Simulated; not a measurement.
Relaxed sheet of TiSO (a trial structure of the 1H type):

```yaml
crystal:
  lattice:
    - [3.07413, 0.00000, 0.00000]
    - [-1.53706, 2.66227, 0.00000]
    - [0.00000, 0.00000, 32.00000]
  periodic: [true, true, false]
  atoms:
    - { symbol: Ti, position: [0.00000, 0.00000, 0.50809] }
    - { symbol: O, position: [0.33333, 0.66667, 0.53658] }
    - { symbol: S, position: [0.33333, 0.66667, 0.45533] }
```

These are results of an electronic-structure code, DFT PBE+D3(BJ), scalar-relativistic, plane waves, PAW, not measurements. Cutoff 420 eV; k points 12×12×1 on the computed 3-atom cell (Γ-centred); Gaussian smearing, width 0.02 eV; no spin polarisation. The sheet is isolated along c (Coulomb cut-off).

Atoms relax at each strain; stress is positive in compression. Unstrained: gap 0.62 eV, thickness 2.600 Å.

(1) How does it respond to strain along x (y held) of -2, +2, +5 %?

Gaps are read on the k points sampled, so a band crossing between them can be missed.

Answers

(1)
| strain (%) | ΔE (meV/cell) | σxx (N/m) | σyy (N/m) | gap | thickness (Å) |
| --- | --- | --- | --- | --- | --- |
| -2 | 14.5 | 2.90 | 0.97 | 0.49 eV | 2.613 |
| +2 | 13.8 | -2.64 | -0.95 | 0.59 eV | 2.588 |
| +5 | 81.3 | -6.06 | -2.25 | 0.57 eV | 2.571 |

Wall-clock times with 3 atoms in the input, where recorded: PBE+D3(BJ) cell relaxation, 13 s; PBE+D3(BJ) relaxation (3 runs), 50 to 63 s each. They ran on 2 threads (processor not recorded). The times give a sense of scale, and aren't a controlled comparison. The program was a development build.
